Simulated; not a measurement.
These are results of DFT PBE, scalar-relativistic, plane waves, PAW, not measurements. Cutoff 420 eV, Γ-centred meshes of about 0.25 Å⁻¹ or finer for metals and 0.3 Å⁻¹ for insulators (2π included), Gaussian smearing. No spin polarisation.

All energies are static (0 K, no zero-point motion).

Two relaxed structures of BaGa2S2:

A. Space group P-3m1 (No. 164), trigonal, a = 4.986 Å, c = 6.338 Å. Ba is surrounded by 6 S at 3.38 Å and 6 Ga at 3.58 Å; Ga is surrounded by 1 S at 2.44 Å, 3 S at 2.90 Å, 3 Ga at 3.56 Å and 3 Ba at 3.58 Å; S has 1 Ga at 2.44 Å, 3 Ga at 2.90 Å and 3 Ba at 3.38 Å.

B. Space group C2/m (No. 12), monoclinic, a = 8.753 Å, b = 7.610 Å, c = 4.602 Å, β = 112.1°. Ba has 4 S at 3.15 Å; Ga is surrounded by 2 S at 2.44 Å and 2 Ga at 2.47–2.59 Å; S has 2 Ga at 2.44 Å and 2 Ba at 3.15 Å.

Question: Which form is favoured at zero pressure, and by what margin per atom?

Answer: B is lower, by 124 meV/atom. A has space group P-3m1 (No. 164), 27.3 Å³/atom and a gap of 0.76 eV on its mesh; B has space group C2/m (No. 12), 28.4 Å³/atom and no gap. Counting S atoms around Ba and Ga (those within 1.25 times the shortest such distance or 1.15 times the sum of covalent radii; a plus sign parts nearer from farther groups), A has Ba 6, Ga 1+3 and B has Ba 4, Ga 2. The lower one is the more open, so pressure narrows the difference. Both come from trial cells of a structure search, whose lowest cell (Cm, 27.4 Å³/atom) lies 98 meV/atom below the lower of the two.

Kohn–Sham gaps at this level usually fall short of measured ones. The zero gap of C2/m may come from the functional, which often closes small gaps, or the cell may be a true semimetal. With atoms moved at random, B (by 98 meV/atom) fell into a lower structure. A had no clear such test and can be a saddle point. Some structure types and database cells were kept out of the candidates from the start, so a known form may be missing.

Wall-clock times, where recorded: PBE cell relaxation (3 runs, 5 atoms), 97 s to 15 min each on one thread; PBE phonon run, 14 min on 3 threads. They ran on Intel Xeon at 2.5 GHz (Skylake/Cascade Lake). Launch command of the longest: `dft run input.yaml --threads 1 --pin off --max-ram 2560MiB --backend cpu --events-out ev --progress --plain --runs-dir out`. The times give a sense of scale, and aren't a controlled comparison. The hosts were shared, so the times are rough. The program was a development build.
